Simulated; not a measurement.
# What DFT gives for LuAl2Ge2

```
CELL_PARAMETERS angstrom
4.13916 0.04230 0.01805
-2.03294 3.54502 -0.04054
0.02871 -0.05786 6.65339
ATOMIC_POSITIONS crystal
Ge 0.33386 0.65792 0.65540
Al 0.67742 0.35080 0.35958
Lu 0.98992 0.99057 0.00507
Ge 0.35728 0.69550 0.24889
Al 0.67017 0.34585 0.74240
```

Single point with r2SCAN, no spin polarisation. Cutoff 500 eV, PAW datasets, 5×5×3 (shifted by 0.5, 0, 0.5 steps) k mesh, gaussian filling (width 0.0167 eV).

**Electronic structure.** It is a metal, with about 2.2 states/eV a cell as the mean within 0.25 eV of the Fermi level, mostly Lu d (31 %), Ge p (21 %) and Al p (19 %).
**Forces.** The largest is on Al5: 0.99 eV/Å, components (0.39, -0.86, 0.31). It makes 144° with the line to a nearest neighbour, Ge1 at 2.38 Å, pointing away from it.
**Formation energy.** -0.13 eV an atom against the elements' usual phases (free molecules for gases, crystals otherwise, with no correction for O₂ or N₂), so it is bound against them; other compounds may still compete. Relaxing would lower it.
**Stress.** The pressure is 5.0 GPa (compression positive), so with the atoms held at these fractions the cell would first expand; the forces are large, so a full relaxation may end otherwise. The principal stresses 2.6, 5.5, 7.0 GPa differ, so its shape would change too.
**Charges.** Bader charges in e: Lu +1.49, Al +0.87 to +1.25, Ge -2.08 to -1.53. In the mean Lu gives up most and Ge takes most.

Origin: a cell with a point defect, so it need not be a known compound. Caveats: the k mesh is coarse if the cell is a metal.

Cost: the run behind this (5 atoms in its input) needed 2.2 min on 2 threads (processor not recorded). The program was a development build.
